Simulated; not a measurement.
## What DFT gives for SrCu₂SiGe

```yaml
crystal:
  lattice:
    - [-0.02228, 4.20722, 0.02503]
    - [4.18621, -0.02228, -0.01009]
    - [2.09397, 2.06267, -5.01664]
  atoms:
    - { symbol: Cu, position: [0.76024, 0.24812, 0.47911] }
    - { symbol: Cu, position: [0.24818, 0.74987, 0.52486] }
    - { symbol: Ge, position: [0.34123, 0.38601, 0.25892] }
    - { symbol: Si, position: [0.62759, 0.65378, 0.73887] }
    - { symbol: Sr, position: [0.01095, 0.98764, 0.99253] }
```

Method: a composed functional ({exchange: {rpw86: 0.59, rpbe: 0.41}, correlation: pbe}), no spin polarisation; PAW, plane waves to 420 eV, 5×5×4 (shifted by 0.5, 0, 0.5 steps) mesh, fermi-dirac occupations (width 0.1 eV), atoms fixed.

- Stress: The pressure is 7.6 GPa (compression positive), so with the atoms held at these fractions the cell would first expand; the forces are large, so a full relaxation may end otherwise. The principal stresses 6.0, 8.0, 8.7 GPa differ, so its shape would change too.
- Charges: Bader charges in e: Sr +1.28, Cu -0.24, Si -0.36, Ge -0.45. In the mean Sr gives up most and Ge takes most.
- At the Fermi level: It is a metal, with about 2.1 states/eV a cell as the mean within 0.25 eV of the Fermi level, mostly Ge p (31 %), Si p (30 %) and Cu d (15 %).
- Forces: The largest is on Ge3: 1.57 eV/Å, components (-0.18, 1.23, 0.96). It makes 167° with the line to a nearest neighbour, Cu1 at 2.28 Å, pointing away from it.
- Contacts: Cu–Ge at 2.28 Å: least valence density 0.51 e/Å³ and ELF 0.39 there. Sr–Ge at 3.07 Å: least valence density 0.15 e/Å³ and ELF 0.10 there. Cu–Si at 2.30 Å is left out, since its least density falls inside a PAW sphere. Ge–Si at 2.62 Å is left out, since its least density falls inside a PAW sphere. These are pseudo-fields; inside the PAW spheres they differ from the all-electron ones.

Origin: a cell with a point defect, so it need not be a known compound. Caveats: the k mesh is coarse if the cell is a metal; atoms or cell far from equilibrium; forces of this functional can be a tenth off on these datasets.

Run time: the run behind this (5 atoms in its input) took 84 s on one thread (processor not recorded). The program was a development build.
